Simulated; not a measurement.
Cold compression of InRh

```
CELL_PARAMETERS angstrom
3.19600 0.00000 0.00000
0.00000 3.19600 0.00000
0.00000 0.00000 3.19600
ATOMIC_POSITIONS crystal
In 0.50000 0.50000 0.50000
Rh 0.00000 0.00000 0.00000
```

The base volume is that of a database entry, with shape and atoms relaxed on PAW files at held volume, so it needn't be at zero pressure; the structure needn't be the stable phase, at rest or compressed.

Its volume is scaled, and at each volume shape and atoms are relaxed on PAW files; all methods then take that cell.

Level of theory: DFT with PBE, scalar-relativistic, in the program; a Γ-centred 11×11×11 k mesh, Fermi–Dirac smearing of 0.05 eV, no spin polarisation. LAPW: all electrons, basis error target 1 meV/atom; PAW: frozen-core files, cutoff 420 eV; norm-conserving: pseudopotentials, cutoff 1197 eV.

Energies are extrapolated to zero smearing and count from the unscaled cell; pressure is positive in compression; gaps take the mesh and a band path. No temperature or zero-point motion is included.

```tsv
V/V0	V (Å³/atom)	P LAPW (GPa)	ΔE LAPW (eV/atom)	P PAW − LAPW (GPa)	ΔE PAW − LAPW (meV/atom)	space group	shortest distance (Å)
1.00	16.32	6.37	0.000	0.01	0.0	Pm-3m	2.768
0.65	10.61	?	2.835	0.22	2.6	Pm-3m	?
0.60	9.79	323.5	4.223	0.41	4.2	Pm-3m	2.334
0.55	8.98	462.3	6.202	0.71	7.0	Pm-3m	2.268
```

**Question.** What belongs in the row "0.65", column "shortest distance (Å)"?

**Answer.** 2.398.

**Question.** What belongs in the row "0.65", column "P LAPW (GPa)"?

**Answer.** 227.5.

**Question.** From the table, what is the rise of the enthalpy H = E + pV up to the last row, and how stiff is the crystal between the last two rows?

**Answer.** ΔH = 6.202 eV + (462.3 GPa × 8.98 Å³ − 6.37 GPa × 16.32 Å³) × 0.006242 eV/(GPa·Å³) = 31.46 eV/atom, of which pV makes 80 %. The mean bulk modulus there is −ΔP/Δln V = 1590 GPa.

**Question.** At the smallest volume, how far does norm-conserving lie from LAPW in pressure?

**Answer.** norm-conserving: +0.93 GPa, on a LAPW pressure of 462.3 GPa.

**Question.** How do the Löwdin populations by LAPW change from the unscaled cell to the last row?

**Answer.** In 4s 1.98 → 1.94, In 5s 0.98 → 0.79, In 5p 2.12 → 2.19, In 4d 9.98 → 9.94, Rh 4s 1.94 → 1.86, Rh 4d 8.54 → 8.86 electrons an atom. These are projections on the shells that the free atoms fill; 0.06 e a cell lies outside them at the start and 0.10 e at the end.

Cost: 9 timed runs behind this (inputs of 2 atoms) took 3.1 to 18 s of wall time each (median 3.4 s), on one thread of Intel Xeon Platinum 8488C (Sapphire Rapids). Launch command: `dft run input.yaml --threads 1 --pin off --max-ram 2048MiB --backend cpu --events-out ev --progress --plain --runs-dir out`. The hosts were shared, and the program was a development build.
